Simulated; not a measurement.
# Field gradients at the nuclei in NaVAsO5

The cell is a Materials Project structure (computed, not necessarily an observed phase) whose atoms were relaxed with PBE, the cell held.

```xyz
32
Lattice="6.8070 0.0000 0.0000 0.0000 8.8798 0.0000 -3.0044 0.0000 6.5591" Properties=species:S:1:pos:R:3 pbc="T T T"
Na    0.9566    5.1436    1.5120
Na    4.3482    0.7037    1.7675
Na    2.8460    3.7362    5.0471
Na   -0.5456    8.1761    4.7915
V     3.4976    6.5651    3.4339
V    -1.1971    2.1252    6.4047
V     0.3051    2.3146    3.1252
V     4.9998    6.7545    0.1543
As   -0.5489    5.0158    4.9054
As    2.8494    0.5759    4.9332
As    4.3516    3.8640    1.6536
As    0.9533    8.3039    1.6259
O     0.2414    6.1465    5.9209
O     2.0591    1.7067    3.9177
O     3.5613    2.7332    0.6382
O     1.7436    7.1731    2.6413
O     3.1952    4.8245    2.4927
O     2.1096    0.3846    0.7868
O     0.6074    4.0553    4.0664
O     1.6930    8.4952    5.7722
O     2.8775    6.1277    4.9069
O    -0.5771    1.6878    4.9317
O     0.9251    2.7521    1.6521
O     4.3797    7.1920    1.6274
O     3.9232    8.4860    3.9939
O    -1.6227    4.0461    5.8447
O    -0.1205    0.3938    2.5652
O     5.4254    4.8336    0.7144
O     0.1085    7.2957    0.5239
O     5.1963    2.8558    2.7557
O     3.6941    1.5841    6.0352
O    -1.3937    6.0240    3.8034
```

Atom numbers follow the list; atoms alike are taken as one site, whose name carries the number of the first.

Computed with an electronic-structure code: DFT, PBE, plane waves and PAW, scalar-relativistic, collinear spin, 420 eV cutoff, Γ-centred 6×4×5 k-points, Fermi–Dirac smearing 0.05 eV. Start moments as typed (μB): 0 0 0 0 -1 1 1 -1 0 0 0 0 0 0 0 0 0 0 0 0 0 0 0 0 0 0 0 0 0 0 0 0 by atom.

Conventions: |V_zz| ≥ |V_yy| ≥ |V_xx|, η = (V_xx − V_yy)/V_zz, C_Q = eQV_zz/h. Directions are in the Cartesian axes of the cell vectors above, for the atom listed; none is given where the gradient is under 0.02 or η is above 0.95.

```
site  first atom                                                          first shell  V_zz (10²¹ V/m²)     η  direction of V_zz (x, y, z)
  Na           1                                                   7 O at 2.40–2.80 Å              1.06  0.31             -0.60 -0.15 0.79
   V           5                                                   6 O at 1.66–2.11 Å              1.26  0.68             -0.01 -0.25 0.97
  As           9                                                   4 O at 1.71–1.72 Å             -1.30  0.35             -0.11 0.96 -0.25
 O13          13  1 As at 1.71 Å, 1 V at 2.02 Å, angle 146°; also 2 Na at 2.45–3.30 Å             13.90  0.17               0.51 0.65 0.56
 O17          17  1 As at 1.72 Å, 1 V at 2.00 Å, angle 128°; also 2 Na at 2.46–2.80 Å             13.19  0.26              -0.60 0.62 0.51
 O21          21                              2 V at 1.66–2.11 Å; also 1 Na at 2.40 Å             -1.06  0.88              0.05 -0.41 0.91
 O25          25  1 As at 1.72 Å, 1 V at 2.05 Å, angle 123°; also 2 Na at 2.49–2.52 Å             13.30  0.30              -0.54 0.64 0.55
 O29          29       1 As at 1.72 Å, 1 V at 2.02 Å, angle 138°; also 1 Na at 2.52 Å             13.84  0.23               0.55 0.59 0.59
```

At O13, O17, O25 and O29 V_zz points along the shorter of its two bonds, to As (within 7°) in each case.

With a gap of 0.5 eV on this mesh, the gradients can still move by some per cent as the k-mesh gets denser. The magnetic order is the one that the run reached from its start moments, not necessarily the measured one.

Hardware: 4 threads of Arm Neoverse V1 (aarch64; 8 cores open to the job, memory cap 8.0 GiB, no GPU), a shared host with a load of 0.6 a core. Wall time 9.9 min, CPU time 39 min, peak memory 4.5 GiB.
